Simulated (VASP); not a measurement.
GeSe2:

```
Ge Se
1.0
     3.65477    0.00000    0.00000
    -1.82738    3.16512    0.00000
     0.00000    0.00000    5.98035
Ge Se
1 2
Direct
  0.00000 0.00000 0.00000
  0.66667 0.33333 0.75285
  0.33333 0.66667 0.24715
```

The cell was built by a generator and needn't be a form met in nature.

- Program: VASP 6.6.1
- Task: relaxation of cell and atoms
- Functional: PBE
- Potentials or basis: VASP PAW PBE potentials, release 64 (Ge_d, Se)
- Cutoff: 520 eV
- k mesh: 5 × 5 × 3
- Occupations: gaussian, width 0.15 eV
- Spin: no spin polarisation

At the start: pressure 2.2 GPa; volume 23.06 Å³/atom.

Q: Where does the relaxation end?

A: Over 11 steps the energy falls by 8.3 meV/atom and the volume is 23.62 Å³/atom (+2.4 %); space group P-3m1 (No. 164, to 0.05 Å).

The path:
```
step  energy change (eV)  largest force (eV/Å)  pressure (GPa)  volume (Å³)
   1              0.0000                0.2905            2.16        69.18
   2             -0.0113                0.1969           -1.60        72.34
   3             -0.0165                0.0233           -0.59        71.13
   4             -0.0163                0.0068            0.43        70.94
   5             -0.0164                0.0179           -0.48        71.07
   6             -0.0164                0.0006            0.21        71.00
   7             -0.0200                0.0493           -0.08        71.05
   8             -0.0242                0.1549           -0.24        71.15
   9             -0.0243                0.1167           -0.20        71.13
  10             -0.0249                0.0475            1.22        70.74
  11             -0.0250                0.0687            0.21        70.87
```

Final structure:
```cif
data_structure
_symmetry_space_group_name_H-M 'P 1'
_symmetry_Int_Tables_number 1
_cell_length_a 3.6353
_cell_length_b 3.6353
_cell_length_c 6.1925
_cell_angle_alpha 90.000
_cell_angle_beta 90.000
_cell_angle_gamma 120.000
_cell_volume 70.87
loop_
_atom_site_label
_atom_site_type_symbol
_atom_site_fract_x
_atom_site_fract_y
_atom_site_fract_z
_atom_site_occupancy
Ge1 Ge 0.00000 0.00000 0.00000 1
Se1 Se 0.66667 0.33333 0.75296 1
Se2 Se 0.33333 0.66667 0.24704 1
```

Caveat: the k mesh is coarse (spacing up to 0.40 Å⁻¹), so the values aren't converged; this functional lacks dispersion, which binds the layers, so the pressure and a relaxed spacing across them are unreliable.

Time and hardware: the PBE cell relaxation behind this (3 atoms in its input) needed 28 s (wall time) on one MPI rank of Intel Xeon 6975P-C (Granite Rapids). Launch command: `mpirun -np 1 vasp_std > vasp.out`. The host was shared with other jobs, which can slow a run.
